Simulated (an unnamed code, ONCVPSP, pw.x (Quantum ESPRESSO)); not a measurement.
Fe: does the ONCV potential hold in the solid?

- Element: Fe (Z = 26)
- Generator: ONCVPSP 4.0.1.1 (patched build)
- Type: optimised norm-conserving Vanderbilt (ONCV)
- Functional: PBE
- Relativity: scalar-relativistic
- Frozen core: [Ar]
- Valence charge: 8
- Reference configuration: 3d6 4s2
- Partial waves: 4s: rc 2.30 bohr, ncon 4, nbas 8, qcut 2.3 1/bohr, 3 projectors, debl 1.3 Ha; p scattering state at 0.16 Ha: rc 2.50 bohr, ncon 3, nbas 6, qcut 3.5 1/bohr, 2 projectors, debl 3.5 Ha; 3d: rc 1.30 bohr, ncon 4, nbas 9, qcut 11.3 1/bohr, 2 projectors, debl 3.1 Ha
- Local potential: polynomial inside 0.95 bohr (lpopt 5, dvloc0 5.5 Ha)
- Core correction: polynomial model core, fcfact 0.7

In the p channel the program set the typed energies aside and used 0.050, 3.550 Ha.

Atomic tests: cutoffs needed: 52 Ha and 59 Ha (the cutoffs (Ha) at which the residual kinetic energy of the hardest occupied pseudo-wave falls to 1 and 0.1 mHa per electron); ghost test: no bound ghost flagged; GHOST(+) flagged for s at 57.3 eV, p at 115.1 eV; largest excitation error: -208 meV (all-electron minus pseudo) for 3d5 4s0, out of 4 test configurations.

Crystal test: bcc Fe in pw.x 7.5, no spin, 17³ k-points, Fermi–Dirac smearing 0.01 Ry, cutoffs 135/540 Ry. The reference is all-electron LAPW (unnamed code) with the same functional, mesh and smearing; V0 and B0 come from Birch–Murnaghan fits to the pressures at five volumes. Errors are pseudo minus all-electron; Δ is the rms difference of the E(V) curves that follow from these fits, minima aligned, over ±6 % about the mean V0. Mesh and smearing are coarse, so the numbers serve the comparison and aren't converged zero-temperature values; the lattice is a test structure that the element need not adopt. Spin polarisation and strong correlation are left out, which matters for this element.

All-electron: a0 = 2.765 Å (V0 = 10.56 Å³/atom), B0 = 260.5 GPa.

Question: How far does the potential miss the all-electron equation of state?

Answer: mean pressure error (GPa): -2.45; a0 (Å): 2.756; a0 error (%): -0.31; B0 error (%): +0.2; Δ (meV/atom): 5.7. The largest radius (2.50 bohr) exceeds half the bond length (2.26 bohr), so the spheres overlap, which is one possible source of error among others.

```
V (Å³/atom)  P all-electron (GPa)  P pseudo (GPa)
     10.018                 15.66           12.62
     10.281                  7.54            4.84
     10.545                  0.48           -1.93
     10.809                 -5.65           -7.81
     11.072                -10.97          -12.93
```

Question: At the middle volume, how do free energy and pressure move when the wave cutoff is lowered (ecutrho kept at four times it)?

Answer:

```
cutoff (Ry)  shift of F (meV/atom)  shift of P (GPa)
         61               +16852.5           -755.73
         81                +3045.0           -257.72
        108                  +85.2            -16.31
```

The run at the middle volume (165 k-points, 7 iterations) took about 42 s on one core of a shared host (Neoverse-V2, 96 threads, 742 GiB, load 78).
